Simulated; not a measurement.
# Is this Si₃GeO₈ structure a true minimum?

It was reached by relaxing an invented guess, and it needn't be the stable form of this composition.

Computed with DFT PBE, scalar-relativistic, plane waves, PAW. Settings: cutoff 420 eV, Γ-centred mesh 6×6×4 on the computed 12-atom cell, Gaussian smearing of 0.02 eV; no spin polarisation.

The cell below (12 atoms, space group P-4 (No. 81)) is relaxed within its symmetry.

```xyz
12
Lattice="5.0048 0.0000 0.0000 0.0000 5.0048 0.0000 0.0000 0.0000 7.4748" Properties=species:S:1:pos:R:3 pbc="T T T"
Si    2.5024    2.5024    3.7374
Si    2.5024    0.0000    5.5481
Si    0.0000    2.5024    1.9267
Ge    0.0000    0.0000    0.0000
O     3.7087    4.3985    6.4659
O     1.2472    1.9743    2.8367
O     1.9743    3.7576    4.6381
O     4.3985    1.2961    1.0089
O     3.0305    1.2472    4.6381
O     0.6062    3.7087    1.0089
O     1.2961    0.6062    6.4659
O     3.7576    3.0305    2.8367
```

For the test it was strained at random (σ = 1.5 % a component), the atoms were moved at random (σ = 0.10 Å), and all was relaxed again on a coarse 4×4×2 mesh (in the run’s order of axes) with 0.10 eV smearing, with no symmetry imposed.

Question: What happens?

Answer: It returns, within 1 meV/atom of the unmoved cell on that mesh and with the same symmetry when read at 0.1 Å (P1 at 0.01 Å, so small strains and shifts remain). No instability shows in this cell; modes of other wave vectors, which need another repeat, aren't tested.

Wall time of the runs with 12 atoms in the input, where recorded: PBE single point, 9.7 s; PBE cell relaxation (2 runs), 2.8 to 4.7 min each. They ran on one thread of Arm Neoverse V1. Launch command: `dft run input.yaml --threads 1 --pin off --max-ram 2560MiB --backend cpu --events-out ev --progress --plain --runs-dir out`. The times give a sense of scale, and aren't a controlled comparison. The hosts were shared, so the times are rough. The program was a development build.
